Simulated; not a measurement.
Two states of Ni4Sb2NO8

```
Sb O Ni N
1.0
     0.00446    4.30776    4.33861
     4.32927   -0.00819    4.35126
     4.32722    4.31837   -0.00615
Sb O Ni N
2 8 4 1
Direct
  0.00745 0.99051 0.99795
  0.24547 0.24619 0.24482
  0.37220 0.37872 0.36697
  0.38218 0.87660 0.86690
  0.39986 0.34936 0.87916
  0.86655 0.38469 0.87583
  0.88321 0.37702 0.36423
  0.86078 0.87562 0.88316
  0.36424 0.87558 0.37656
  0.87670 0.86562 0.38484
  0.63142 0.63027 0.62364
  0.12388 0.62329 0.63590
  0.62843 0.61817 0.13250
  0.62743 0.11170 0.62766
  0.20022 0.63666 0.93669
```

Method: PBE; PAW, plane waves to 420 eV, 4×4×4 (shifted by 0.5, 0.5, 0 steps) mesh, fermi-dirac occupations (width 0.0298 eV), atoms fixed. The cell carries a charge of +1 e on a uniform background.

State A: Ni11 up, Ni12 up, Ni13 up, Ni14 up (collinear spin). State B: Ni11 up, Ni12 up, Ni13 down, Ni14 up (collinear spin).

Question: Compare the two self-consistent states.

Answer: State A is lower by 4.3 meV an atom at zero smearing. So small a gap isn't resolved on this mesh where a state is a metal.

```json
{"state": "A", "free energy (meV/atom)": "0.0", "largest moment in a small sphere (μB)": "1.52", "net moment (μB/cell)": "6.07", "gap on mesh (eV)": "metal", "pressure (GPa)": "n/a", "largest force (eV/Å)": "5.79"}
{"state": "B", "free energy (meV/atom)": "4.2", "largest moment in a small sphere (μB)": "1.53", "net moment (μB/cell)": "2.24", "gap on mesh (eV)": "metal", "pressure (GPa)": "n/a", "largest force (eV/Å)": "5.79"}
```

Origin: a cell with a point defect, so it need not be a known compound. Caveats: semilocal functionals often miss the gap of such magnets; the k mesh is coarse if the cell is a metal; atoms or cell far from equilibrium; charged cell with a uniform background.

Run times: two timed runs behind this (inputs of 15 atoms) took 2.9 min of wall time each, on 2 threads (processor not recorded). The program was a development build.
